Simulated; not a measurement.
# GePd (Pm-3m): further runs

Runs on GePd. Level: r2SCAN+U. Tasks: projected density of states.

Everything below comes from runs of the program. Logs are shortened: lines on timing, memory, paths and dates and some standing lists are left out, and cuts for length are marked.

**1. Starting point**

It takes space group Pm-3m (No. 221, cubic). Conventional cell: a = 3.172 Å, b = 3.172 Å, c = 3.172 Å, α = 90.00°, β = 90.00°, γ = 90.00°. Ge (site symmetry m-3m) has 8 Pd at 2.75 Å as nearest neighbours. Around Pd (site symmetry m-3m) lie 8 Ge at 2.75 Å.

The cell was built by a generator and needn't be a form met in nature.

**2. Projected density of states, r2SCAN+U**

The input, input.yaml:

```yaml
crystal:
  lattice:
    - [3.17167, 0.0, 0.0]
    - [0.0, 3.17167, 0.0]
    - [0.0, 0.0, 3.17167]
  atoms:
    - { symbol: Ge, position: [0.0, 0.0, 0.0] }
    - { symbol: Pd, position: [0.5, 0.5, 0.5] }
hamiltonian:
  xc: r2scan
  pseudopotentials: { kind: paw }
  hubbard: { sites: [{ species: Pd, l: d, u_eff: 6.0 }] }
kpoints:
  mp_grid: { grid: [8, 8, 8] }
scf:
  occupations: { method: fermi_dirac, width: 0.05 }
  n_extra_bands: 6
output:
  forces: true
  stress: true
  eigenvalues: true
  dos: { projected: true, de: 0.05, nscf_kmesh: { grid: [12, 12, 12] } }
  write_density: true
  write_potential: true
  elf: true
  volumetric_format: npy
```

Potentials or basis: built-in PAW.

The run is started by

```console
$ dft run input.yaml --threads 2 --pin off --max-ram 5632MiB --backend cpu --events-out ev --progress --plain --runs-dir out
```

Standard output:

```text
Warning: RAYON_NUM_THREADS=2 ignored (pool sized by the plan → 2); use --threads N
Ge: projections on atomic orbitals take those of the free atom [Ar] 3d10 4s2 4p2, of charge +0.00 (hamiltonian.pseudopotentials.projection_atoms); the dataset's partial waves leave at most 1.2e-6 of an orbital's norm unspanned inside its sphere
Pd: projections on atomic orbitals take those of the free atom [Ar 3d10] 4s2 4p6 4d10, of charge +0.00 (hamiltonian.pseudopotentials.projection_atoms); the dataset's partial waves leave at most 1.0e-5 of an orbital's norm unspanned inside its sphere
scf.n_extra_bands = 6 over 16 filled bands (N_el = 32.0): the run solves 22 bands
Engine: dft, x86_64-unknown-linux-gnu
Pseudopotentials: kind: paw
Pseudopotential: Ge, paw, valence charge 14, recommended cutoff 500 eV (meta_gga), Ge.paw
Pseudopotential: Pd, paw, valence charge 18, recommended cutoff 500 eV (meta_gga), Pd.paw
Functional definition: r2SCAN
  parameter k0 = 0.174
  parameter k1 = 0.065
  parameter a1 = 4.9479
  exchange = r2scan_x(k0 = k0, k1 = k1, a1 = a1)
  correlation = r2scan_c
Crystal: 2 atoms, lattice volume = 31.905 Å³
Basis set: ecut = 500 eV, 799 PW (Γ), exchange–correlation on 96×96×96 points (64 copies of the dense FFT grid, shifted against one another)
Bands: 22, of which v1, the nominal top of the filled ones, is band 16 counted from 1 (15 counted from 0)
Symmetry: 48 space group operations
Space group: Pm-3m (ITA 221), of the structure as read, at distance tolerance 3.2e-5 Å
k-points: 35 of 512
Non-local potential: Ge, projectors of the file, l = 0: 2, l = 1: 2, l = 2: 3, l = 3: 1
Non-local potential: Pd, projectors of the file, l = 0: 2, l = 1: 2, l = 2: 2, l = 3: 1
PAW form: soft (Blöchl's): semilocal exchange-correlation on the pseudo side does not see the compensation charge
PAW frozen core: Ge, regenerated for the run's functional (the file was generated under x = pbe(κ = 0.804, μ = 0.2195149727645171), c = pbe(β = 0.06672455060314922))
PAW frozen core: Pd, regenerated for the run's functional (the file was generated under x = pbe(κ = 0.804, μ = 0.2195149727645171), c = pbe(β = 0.06672455060314922))
PAW one-centre angular grid: Ge, 590 points (default); XC on 160 Gauss nodes
PAW one-centre angular grid: Pd, 590 points (default); XC on 160 Gauss nodes
Initial density: superposition of atomic densities (chi_scale 0.1, normalization cell, long waves kept (reshape's long-wave potential 0.00 eV rms))
Initial wavefunctions: pseudopotential atomic-orbital guess
Functional: x = r2scan, c = r2scan; τ floored in thin density (d = 2e-4 eV/Å³)
SCF iter   1: F=—  HF=-11288.070873 eV  |F-HF|=—  |Δ(HF+E_count)|=         —  Δρ=9.77e-2  dr2=4.00e0  dr2_τ=8.65e-2  ethr=3.10e-3  ⟨swp⟩=5.1  Hψ=3286  notcnv=0  defer=1
preconditioner: auto → none  [insulator: Δε(μ)=0.248 eV  Ē_g=21.772 eV  σ=0.050 eV  W_gap=0.66  n_scr=6 (ndim 8)  ℏωp=32.2 eV  f_vac=0.000  D(μ)=0.60/eV (n_scr^D=0)  ε∞_Penn≈3.2]
SCF iter   2: F=—  HF=-11287.990181 eV  |F-HF|=—  |Δ(HF+E_count)|=   8.07e-2  Δρ=8.47e-2  dr2=2.59e0  dr2_τ=3.08e-1  ethr=3.10e-3  ⟨swp⟩=3.0  Hψ=1934  notcnv=0  defer=44
SCF iter   3: F=—  HF=-11287.303242 eV  |F-HF|=—  |Δ(HF+E_count)|=   6.87e-1  Δρ=1.29e-2  dr2=2.04e-2  dr2_τ=1.48e-3  ethr=3.10e-3  ⟨swp⟩=2.6  Hψ=1449  notcnv=0  defer=45
SCF iter   4: F=—  HF=-11287.323242 eV  |F-HF|=—  |Δ(HF+E_count)|=   2.00e-2  Δρ=4.13e-3  dr2=9.11e-3  dr2_τ=5.34e-4  ethr=6.38e-5  ⟨swp⟩=2.1  Hψ=1460  notcnv=0  defer=45
SCF iter   5: F=—  HF=-11287.321649 eV  |F-HF|=—  |Δ(HF+E_count)|=   1.59e-3  Δρ=1.21e-3  dr2=8.30e-4  dr2_τ=3.33e-5  ethr=2.85e-5  ⟨swp⟩=1.9  Hψ=789  notcnv=0  defer=45
SCF iter   6: F=—  HF=-11287.321483 eV  |F-HF|=—  |Δ(HF+E_count)|=   1.66e-4  Δρ=8.18e-5  dr2=1.36e-6  dr2_τ=4.80e-8  ethr=2.59e-6  ⟨swp⟩=1.9  Hψ=867  notcnv=0  defer=45
SCF iter   7: F=—  HF=-11287.321488 eV  |F-HF|=—  |Δ(HF+E_count)|=   5.52e-6  Δρ=2.71e-5  dr2=9.09e-8  dr2_τ=1.52e-8  ethr=3.13e-10  ⟨swp⟩=13.1  Hψ=6235  notcnv=0
SCF iter   8: F=-11287.321488 eV  HF=-11287.321488 eV  |F-HF|=3.04e-9  |Δ(HF+E_count)|=   1.93e-8  Δρ=6.13e-6  dr2=5.34e-9  dr2_τ=1.28e-9  ethr=2.84e-10  ⟨swp⟩=7.8  Hψ=4168  notcnv=0
SCF 1 converged in 8 iterations: F = -11287.321488 eV  dr2 = 5.34e-9
NSCF: frozen V_eff on 84 k-points
SCF converged after 8 iterations
Free energy (F): -11287.321488 eV
Harris-Foulkes:  -11287.321488 eV  (|F-HF|=3.04e-9)
Internal energy: -11287.314148 eV  (E = F + TS)
E sigma→0 (E₀):  -11287.317818 eV
Entropy (-TS):   -0.007341 eV (-3.670 meV/atom)
Fermi energy:    15.617054 eV
--- Per-component energies (eV) ---
  E_band       = -299.519618
  E_kinetic    = 630.156276
  E_local      = -3915.525879  (includes V_loc(G=0)·N_el)
  E_nonlocal   = 637.442143
  E_hartree    = 1663.419081
  E_xc         = -229.656620
  E_vxc        = -301.459705  (∫ρ·V_xc dr)
  E_hubbard    = 1.390320  (on-site DFT+U / exact-exchange correction)
  E_vhub       = -25.734306  (the Hubbard potential's part of the band-sum identity)
  E_paw        = -5806.298751  (= ΣΔE_a)
  E_vpaw       = -672.604145  (= ΣTr[D̂ρ^β])
  E_aug_tail   = 0.000114  (compensation charges beyond the density's cutoff)
  E_vtau       = 21.369323  (kinetic-family band-sum trace: ∫τ·v_τ [+ j·A + Jᵃ·Aᵃ] dr)
  E_ewald      = -4266.702979
  E_core_change = -1.537852  (= ΣΔE_core)
  E_smearing   = -0.007341  (= −TS)
  E_closure    = 0.000000  (closes the sum)
  Σ components = -11287.321488   (vs F -11287.321488, Δ=0.00e0)
--- Forces (eV/Å), atoms counted from 1 ---
  atom   1  Ge    -0.00000000     0.00000000    -0.00000000
  atom   2  Pd     0.00000000     0.00000000     0.00000000
  max |Σ_I F_I| component: 7.57e-29 eV/Å
--- Stress (GPa, compression-positive) ---
       -1.109228      -0.000000       0.000000
        0.000000      -1.109228      -0.000000
       -0.000000      -0.000000      -1.109228
  P = ⅓ Tr σ = -1.1092 GPa (-11.092 kbar)
--- Band table (eV; the first three rows and the last of 35) ---
  k-point 0: bands = ["-69.9094", "-34.8663", "-34.8663", "-34.8663", "-9.8419", "-9.8419", "-9.7851", "-9.7851", "-9.7851", "3.4489", "9.4354", "9.4354", "11.8380", "11.8380", "11.8380", "18.3607", "18.3607", "18.3607", "23.1520", "25.9250", "25.9250", "35.1437"]
  k-point 1: bands = ["-69.9090", "-34.8744", "-34.8657", "-34.8657", "-9.8407", "-9.8329", "-9.7870", "-9.7870", "-9.7845", "3.6886", "9.4873", "9.5072", "11.6266", "11.6266", "11.8497", "16.9228", "18.8213", "18.8213", "23.9205", "25.7022", "27.2115", "33.4304"]
  k-point 2: bands = ["-69.9087", "-34.8932", "-34.8642", "-34.8642", "-9.8378", "-9.8112", "-9.7917", "-9.7917", "-9.7829", "4.3788", "9.5071", "9.6165", "11.1842", "11.1842", "11.8783", "14.8657", "20.0030", "20.0030", "24.5108", "25.1643", "30.2416", "30.4519"]
  k-point 34: bands = ["-69.9013", "-34.9071", "-34.9071", "-34.9071", "-9.8167", "-9.8167", "-9.8167", "-9.7471", "-9.7471", "8.6610", "8.6610", "8.6610", "10.6117", "12.3310", "12.3310", "18.9723", "18.9723", "18.9723", "19.6107", "19.6107", "19.6107", "24.1126"]
Occupation matrices written to <dir>
```

Wall time 5.1 s (2 threads of Intel Xeon Platinum 8259CL at 2.50GHz (Skylake/Cascade Lake), shared host); peak memory 0.46 GiB.

Results:

- Free energy: -11287.3215 eV
- Pressure: -1.1 GPa
- Band gap on the k mesh: none (metal or under the smearing width)
- Density of states at the Fermi level: 0.79 states/eV per cell

States per cell in windows of 1 eV (zero at the Fermi level; states under -8 eV left out):
```csv
from (eV),total,Pd 4d,Ge 4p,Ge 4s,Pd 4s
-8.0,0.12,0.06,0.05,0.01,0.00
-7.0,2.42,1.83,0.54,0.02,0.01
-6.0,2.60,2.31,0.27,0.01,0.00
-5.0,3.76,3.42,0.26,0.06,0.00
-4.0,0.92,0.66,0.15,0.09,0.00
-3.0,0.68,0.33,0.26,0.07,0.00
-2.0,0.83,0.28,0.45,0.07,0.00
-1.0,0.74,0.16,0.40,0.14,0.00
0.0,0.79,0.13,0.47,0.15,0.00
1.0,0.54,0.06,0.36,0.09,0.00
2.0,0.53,0.05,0.40,0.04,0.00
3.0,0.92,0.08,0.60,0.02,0.00
4.0,0.91,0.06,0.57,0.01,0.00
5.0,0.93,0.04,0.56,0.00,0.00
6.0,0.49,0.01,0.10,0.00,0.00
7.0,0.43,0.01,0.02,0.00,0.00
```

Eigenvalues of the final occupation matrices:
| site | spin | trace | eigenvalues |
| --- | --- | --- | --- |
| site 1 | 1 | 4.75 | 0.93 0.93 0.93 0.98 0.98 |

Caveat: U without spin polarisation on a metal has little footing; the PAW data sets come from PBE, with cores solved anew for the run's functional, which leaves a small shift of forces and pressure; the U is typed as a test and isn't derived for this compound; the density of states is complete only up to the lowest level of the last band computed.

**3. Projected density of states, r2SCAN+U**

Changes to input.yaml since step 2:

```diff
@@ -11,3 +11,3 @@
   pseudopotentials: { kind: paw }
-  hubbard: { sites: [{ species: Pd, l: d, u_eff: 6.0 }] }
+  hubbard: { sites: [{ species: Pd, l: d, u_eff: 8.0 }] }
 kpoints:
@@ -22,5 +22 @@
   dos: { projected: true, de: 0.05, nscf_kmesh: { grid: [12, 12, 12] } }
-  write_density: true
-  write_potential: true
-  elf: true
-  volumetric_format: npy
```

Potentials or basis: built-in PAW.

The run is started by

```console
$ dft run input.yaml --threads 2 --pin off --max-ram 5632MiB --backend cpu --events-out ev --progress --plain --runs-dir out
```

It took 4.8 s on 2 threads of Intel Xeon Platinum 8259CL at 2.50GHz (Skylake/Cascade Lake), shared host; peak memory 0.45 GiB.

The run converged. Its results:

```
Free energy                          : -11286.8831 eV
Pressure                             : 0.3 GPa
Band gap on the k mesh               : none (metal or under the smearing width)
Density of states at the Fermi level : 0.75 states/eV per cell
```

Levels at points of the mesh, in eV from the Fermi level:
```tsv
k point	band 13	band 14	band 15	band 16	band 17	band 18	band 19	band 20
(0.00, 0.00, 0.00)	-4.32	-4.32	-4.32	2.85	2.85	2.85	7.68	10.46
(0.00, 0.00, -0.50)	-5.47	-5.47	-4.24	-2.34	6.87	6.87	8.89	9.88
(0.00, -0.50, -0.50)	-5.04	-3.92	-3.20	-3.20	-1.02	3.46	5.99	13.29
(-0.50, -0.50, -0.50)	-4.95	-3.87	-3.87	3.35	3.35	3.35	4.17	4.17
```

States per cell in windows of 1 eV (zero at the Fermi level; states under -8 eV left out):
```
from (eV)  total  Pd 4d  Ge 4p  Ge 4s  Pd 4s
     -8.0   0.41   0.28   0.12   0.01   0.00
     -7.0   3.25   2.74   0.46   0.01   0.01
     -6.0   3.13   2.86   0.23   0.02   0.00
     -5.0   2.57   2.29   0.20   0.07   0.00
     -4.0   0.55   0.26   0.13   0.14   0.00
     -3.0   0.65   0.25   0.33   0.05   0.00
     -2.0   0.74   0.20   0.44   0.07   0.00
     -1.0   0.72   0.13   0.42   0.14   0.00
      0.0   0.78   0.11   0.48   0.14   0.00
      1.0   0.55   0.06   0.37   0.09   0.00
      2.0   0.51   0.04   0.39   0.04   0.00
      3.0   0.86   0.07   0.61   0.02   0.00
      4.0   0.91   0.05   0.57   0.01   0.00
      5.0   0.95   0.04   0.59   0.00   0.00
      6.0   0.52   0.01   0.13   0.00   0.00
      7.0   0.42   0.01   0.02   0.00   0.00
```

Eigenvalues of the final occupation matrices:
```
  site  spin  trace               eigenvalues
site 1     1   4.78  0.94 0.94 0.94 0.98 0.98
```

Caveat: U without spin polarisation on a metal has little footing; the PAW data sets come from PBE, with cores solved anew for the run's functional, which leaves a small shift of forces and pressure; the U is typed as a test and isn't derived for this compound; the density of states is complete only up to the lowest level of the last band computed.
